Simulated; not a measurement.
Put TiMoSe3 in P-6m2 (No. 187): Ti on 1a; Mo on 1b; Se on 2h and 1f.

Theory: DFT PBE, scalar-relativistic, plane waves, PAW. Cutoff 420 eV, Γ-centred mesh, Gaussian smearing, no spin polarisation.

Energies over the elements count from the elements' standard structures at the same level, with no fitted energy shifts.

Task: Which cell and coordinates does it relax to?

Result:

Space group P-6m2 (No. 187). a = 4.066 Å, b = 4.066 Å, c = 7.394 Å, α = 90.00°, β = 90.00°, γ = 120.00°
| atom | site | symmetry | x | y | z |
| --- | --- | --- | --- | --- | --- |
| Ti | 1a | -6m2 | 0.0000 | 0.0000 | 0.0000 |
| Mo | 1b | -6m2 | 0.0000 | 0.0000 | 0.5000 |
| Se | 2h | 3m. | 0.3333 | 0.6667 | 0.1866 |
| Se | 1f | -6m2 | 0.6667 | 0.3333 | 0.5000 |

Ti has 6 Se at 2.72 Å; Mo is surrounded by 3 Se at 2.35 Å and 6 Se at 3.30 Å; Se on a site of symmetry 3m has 3 Ti at 2.72 Å, 1 Se at 2.76 Å, 3 Se at 3.30 Å and 3 Mo at 3.30 Å; Se on a site of symmetry -6m2 is surrounded by 3 Mo at 2.35 Å and 6 Se at 3.30 Å. Another local minimum with the same sites may exist.

Task: Where does its energy lie, and is it a metal?

Result: The formation energy is −0.03 eV/atom and the gap on the 12×12×6 mesh of the 5-atom cell is 0 eV (a metal). The formation energy is too near zero to say whether this cell lies below the elements.

The last run used Gaussian smearing of 0.10 eV. The k mesh leaves some 4 meV/atom of noise in the energy of each metallic cell. The reference form of Se is held partly by dispersion forces, which this level lacks. Symmetry constrained the relaxation, so the result can be a saddle point. Another cell of TiMoSe3 relaxed alike but with spin, in P4mm, lies 123 meV/atom lower, so this cell isn't the stable form at this level.

Wall times with 5 atoms in the input, where recorded: PBE single point, 22 s; PBE cell relaxation (3 runs), 41 s to 4.9 min each. They ran on one thread of AMD EPYC 9R45 (Zen 5). Launch command: `dft run input.yaml --threads 1 --pin off --max-ram 2560MiB --backend cpu --events-out ev --progress --plain --runs-dir out`. This isn't a like-for-like benchmark. The hosts were shared, so the times are rough. The program was a development build.
